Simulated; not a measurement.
**Kick test of a cell of LuF3**

The structure comes from a generated guess, relaxed at this level; another structure or a mixture of phases may lie lower.

These are results of DFT PBE, scalar-relativistic, plane waves, PAW, not measurements. Settings: cutoff 420 eV, Γ-centred mesh 6×6×6 on the computed 4-atom cell, Gaussian smearing of 0.02 eV; no spin polarisation.

The cell below (4 atoms, space group P-3m1 (No. 164)) is relaxed within its symmetry.

```
Lu F
1.0
     3.92611    0.00000    0.00000
    -1.96306    3.40011    0.00000
     0.00000    0.00000    4.30966
Lu F
1 3
Direct
  0.00000 0.00000 0.50000
  0.66667 0.33333 0.39514
  0.00000 0.00000 0.00000
  0.33333 0.66667 0.60486
```

For the test a repeat of it with 8 atoms (edges 3.93, 3.93, 8.62 Å) was strained at random (σ = 1.5 % a component), the atoms were moved at random (σ = 0.05 Å), and all was relaxed again on a coarse 6×6×2 mesh (in the run’s order of axes) with 0.10 eV smearing, with no symmetry imposed.

Question: What happens?

Answer: It returns, within 1 meV/atom of the unmoved cell on that mesh and with the same symmetry when read at 0.1 Å (C2/m at 0.01 Å, so small strains and shifts remain). No instability shows in this cell; modes of other wave vectors, which need another repeat, aren't tested.

Wall time of the runs, where recorded: PBE single point (8 atoms), 5.1 s; PBE cell relaxation (2 runs, 4 to 8 atoms), 12 s to 3.4 min each. They ran on one thread of Intel Xeon Platinum 8375C (Ice Lake). The times give a sense of scale, and aren't a controlled comparison. The hosts were shared with other jobs. The program was a development build.
